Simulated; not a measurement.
# Nb3MoS8: stable or not

The structure comes from a generated guess, relaxed at this level; another structure or a mixture of phases may lie lower.

Computed with DFT PBE, scalar-relativistic, plane waves, PAW. Settings of the last relaxation (12-atom cell): 420 eV, 12×12×2 k points, Gaussian smearing of 0.10 eV, no spin polarisation.

```
CELL_PARAMETERS angstrom
3.30826 0.00000 0.00000
-1.65413 2.86504 0.00000
0.00000 0.00000 29.50906
ATOMIC_POSITIONS crystal
Nb 0.66667 0.33333 0.00000
Nb 0.66667 0.33333 0.24953
Nb 0.66667 0.33333 0.75047
Mo 0.66667 0.33333 0.50000
S 0.00000 0.00000 0.05336
S 0.00000 0.00000 0.30291
S 0.00000 0.00000 0.55164
S 0.00000 0.00000 0.80381
S 0.00000 0.00000 0.94664
S 0.00000 0.00000 0.19619
S 0.00000 0.00000 0.44836
S 0.00000 0.00000 0.69709
```

The zero of energy is the elements' standard structures at the same level; no fitted shifts are applied.

Question: These tests were run: energy against the elements; phonons at Γ; elastic tensor. What do they show?

Answer:

| test | result |
| --- | --- |
| energy against the elements | −1.00 eV/atom |
| phonons at Γ | lowest optical mode ≈0 cm⁻¹ |
| elastic tensor | least eigenvalue 0 GPa |

It fails none of these tests outright. Other phases of the system weren't compared here, so this isn't yet thermodynamic stability. Phonons away from Γ weren't computed. Undecided within the accuracy: phonons at Γ and elastic tensor.

No dispersion correction is applied, so the spacing and binding between layers, chains or molecules are poorly described. An odd number of electrons in the primitive cell allows no gap without spin; a larger cell or a magnetic state could open one. The reference form of S is held partly by dispersion forces, which this level lacks. The run for the phonons used a 12×12×2 k mesh and Fermi–Dirac smearing of 0.15 eV. The run for the elastic tensor used a 12×12×2 k mesh and Fermi–Dirac smearing of 0.15 eV.

Wall time of the runs, where recorded: PBE single point (12 atoms), 59 s; PBE cell relaxation (2 runs, 12 atoms), 2.4 to 11 min each; PBE phonon run, 22 min; PBE elastic-constant run (12 atoms), 40 min. They ran on 4 threads of Intel Xeon at 2.5 GHz (Skylake/Cascade Lake). Launch command: `dft run input.yaml --threads 4 --pin off --max-ram 8192MiB --backend cpu --events-out ev --progress --plain --runs-dir out`. The times give a sense of scale, and aren't a controlled comparison. The hosts were shared with other jobs. The program was a development build.
